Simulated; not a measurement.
# Formation energy of ThSi2 in the MoSi2-type structure

Method: PBE, scalar-relativistic; no spin polarisation; PAW, 420 eV, Γ-centred 14×14×14 mesh, 0.05 eV Gaussian smearing. The datasets are the program's generated set soft_2.

The start was a prototype's sites filled with these elements. The Crystallography Open Database lists the compound in space group P6/mmm, so this is a trial structure.

The structure is tetragonal, space group I4/mmm (No. 139). Conventional cell: a = 3.449 Å, b = 3.449 Å, c = 10.316 Å, α = 90.00°, β = 90.00°, γ = 90.00°. Around Th (site symmetry 4/mmm) lie 10 Si at 3.05 to 3.23 Å and 4 Th at 3.45 Å. Si (site symmetry 4mm) has 4 Si at 2.61 Å as nearest neighbours. (Shells end 15 % past the nearest neighbour.)

The elements were computed in their standard states with the same datasets, cutoff and functional (metals past bismuth relaxed, though not below 94.5 % of their measured volumes, the rest of the way estimated from pressure and bulk modulus). Total energies depend on the potentials used, so only differences within one code and one set of settings carry meaning.

Energy of the relaxed cell (3 atoms, smearing extrapolated to zero): -14506.152 eV. Elements, in eV/atom: Th -13233.677, Si -635.810.

Task: What is the formation energy?

Result: [-14506.152 − (1 × -13233.677 + 2 × -635.810)] / 3 = -0.29 eV/atom, or -28 kJ per mole of atoms.

The value is for 0 K, without zero-point energy. A negative value shows stability against the elements alone, not against other compounds or structures.

No spin–orbit coupling, a notable omission for heavy elements.

Wall times with 3 atoms in the input, where recorded: PBE fixed-volume relaxation (7 runs), 29 to 41 s each; PBE single point, 46 s. They ran on 2 threads of Arm Neoverse V1. Launch command: `dft run input.yaml --threads 2 --pin off --max-ram 3072MiB --backend cpu --events-out ev --progress --plain --runs-dir out`. Each time covers all that its run computed. The hosts were shared with other jobs. The program was a development build.
